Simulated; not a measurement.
All numbers below come from DFT PBE, scalar-relativistic, plane waves, PAW. All cells share a 420 eV cutoff and Γ-centred k meshes spaced about 0.3 Å⁻¹ or finer (0.25 for metals, 2π included). Collinear spin where magnetic atoms keep a moment.

Temperature and zero-point effects are left out.

Compare these two cells of ScW, each relaxed at this level.

A. (no moments)

```yaml
crystal:
  lattice:
    - [3.23949, 0.00000, 0.00000]
    - [0.00000, 3.23949, 0.00000]
    - [0.00000, 0.00000, 7.58079]
  atoms:
    - { symbol: Sc, position: [0.00000, 0.50000, 0.32722] }
    - { symbol: Sc, position: [0.50000, 0.00000, 0.67278] }
    - { symbol: W, position: [0.00000, 0.50000, 0.90737] }
    - { symbol: W, position: [0.50000, 0.00000, 0.09263] }
```

B. (ferromagnetic moments up to 0.2 μB)

```yaml
crystal:
  lattice:
    - [3.20828, 0.00000, 0.00000]
    - [0.00000, 3.20828, 0.00000]
    - [0.00000, 0.00000, 15.54962]
  atoms:
    - { symbol: Sc, position: [0.00000, 0.50000, 0.73608] }
    - { symbol: Sc, position: [0.50000, 0.00000, 0.26392] }
    - { symbol: Sc, position: [0.50000, 0.00000, 0.57178] }
    - { symbol: Sc, position: [0.00000, 0.50000, 0.42822] }
    - { symbol: W, position: [0.00000, 0.50000, 0.94679] }
    - { symbol: W, position: [0.50000, 0.00000, 0.85099] }
    - { symbol: W, position: [0.50000, 0.00000, 0.05321] }
    - { symbol: W, position: [0.00000, 0.50000, 0.14901] }
```

Question: Which is lower in energy, and by how much?

Answer: B is lower, by 16 meV/atom. A has space group P4/nmm (No. 129), 19.9 Å³/atom and no gap on its mesh; B has space group P4/nmm (No. 129), 20.0 Å³/atom and no gap. Counting all near atoms (those within 1.25 times the shortest distance at each site; a plus sign parts nearer from farther groups; a slash parts the counts of unlike sites), A has Sc 13, W 13 and B has Sc 12/4+9, W 13/8+6. Their magnetic states differ too, which can make part of the margin. Even the lower one lies +0.09 eV/atom against the reference forms of the elements (uncorrected), so neither is stable at this level. Both come from trial cells of a structure search.

The k mesh leaves some 4 meV/atom of noise in the energy of each metallic cell. These runs have no spin–orbit coupling, which can matter for W. The magnetic state reached may not be the lowest. Trial moments fell under 0.15 μB along the way in P4/nmm; another start might hold them. With atoms moved at random, A came back. B had no clear such test and can be a saddle point. Some structure types and database cells were kept out of the candidates from the start, so a known form may be missing.

Wall time of the runs, where recorded: PBE single point (4 atoms), 14 s on one thread; PBE cell relaxation (2 runs, 4 to 8 atoms), 63 s to 11 min each on one thread; PBE phonon run, 10 min on 3 threads. They ran on Intel Xeon at 2.7 GHz. Launch command of the longest: `dft run input.yaml --threads 1 --pin off --max-ram 2560MiB --backend cpu --events-out ev --progress --plain --runs-dir out`. The times give a sense of scale, and aren't a controlled comparison. The hosts were shared, and the program was a development build.
